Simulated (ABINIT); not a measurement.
Crystal: NiO.

```
Ni O
1.0
     2.50462    0.00000    0.00000
     0.00000    2.50462    0.00000
     0.00000    0.00000    2.50462
Ni O
1 1
Direct
  0.00000 0.00000 0.00000
  0.50000 0.50000 0.50000
```

Measurements of this composition are mostly on another form, of space group No. 225.

Program: ABINIT 10.8.3 (patched build). Alike in all runs: task single point; potentials or basis JTH PAW PBE v2.0; spin collinear, ferromagnetic start; cell as given; k mesh 11 × 11 × 11; cutoff (eV) 1333; smearing fermi-dirac 0.05 eV.

Problem. Order these runs on this cell by their pressure, lowest first.
A. level WC
B. level revPBE
C. level PW91

Solution. A (14.0 GPa), C (24.6 GPa), B (29.8 GPa).

Caveats: the PAW data sets were made with another functional, which shifts forces and pressure a little; a cell with one magnetic atom can't hold antiferromagnetic order, which such compounds often take; the pressure on the cell as given is tens of GPa (some runs).

Wall times with 2 atoms in the input: revPBE single point, 2.5 min; WC single point, 2.5 min; PW91 single point, 2.6 min. They ran on one thread of Arm Neoverse V2. Launch command: `abinit run.abi > log 2>&1`. Each time covers all that its run computed. The hosts were shared with other jobs, which can slow a run.
